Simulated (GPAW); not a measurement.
Runs of GPAW 26.7.0 on DyN. It takes space group Pm-3m (No. 221, cubic). The conventional cell has a = 2.962 Å, b = 2.962 Å, c = 2.962 Å, α = 90.00°, β = 90.00°, γ = 90.00°. Around Dy (site symmetry m-3m) lie 8 N at 2.57 Å. N (site symmetry m-3m) has 8 Dy at 2.57 Å as nearest neighbours. The cell comes from a database or a generator and needn't be the stable form of this composition.

```csv
level,spin,U,fixed moment (μB),gap on the mesh (eV),pressure (GPa),moment (μB)
r2SCAN+U,"collinear, ferromagnetic start",Dy f U = 8 eV,-,none,(a),(b)
PBE+U,"collinear, ferromagnetic start",Dy f U = 4 eV,5.0,-,3.1,5.00
PBE+U,"collinear, ferromagnetic start",Dy f U = 9 eV,-,none,9.1,4.71
r2SCAN+U,off,Dy f U = 8 eV,-,none,0.5,-
```

Alike in all rows: task single point from a typed occupation; potentials or basis GPAW PAW data sets (gpaw-data 1.2.1), pw; cell as given; k mesh 6 × 6 × 6; cutoff (eV) 600; smearing gaussian 0.05 eV.

Fill in the values left out.

(a) 3.3; (b) 4.94.

Caveats: the cutoff is short for stress and forces, so pressures can be off by a GPa or more; one-centre terms of the f shell are cut off; the magnetic or orbital state may not be the lowest (some runs); spin-orbit coupling is left out, which moves the levels of the heavy elements (some runs); the PAW data sets were made with another functional, which shifts forces and pressure a little (some runs); the total moment is fixed, so each spin has its own Fermi level (some runs); U without spin polarisation on a metal has little footing (some runs).

A k mesh can miss the band edges, and the runs leave out spin-orbit coupling on Dy.

A gap of «none» marks a metal or a gap under the smearing width.

Cost: 4 timed runs behind this (inputs of 2 atoms) took 74 s to 3.9 min of wall time each, on one thread of Intel Xeon at 2.5 GHz (Skylake/Cascade Lake). The hosts were shared with other jobs, which can slow a run.
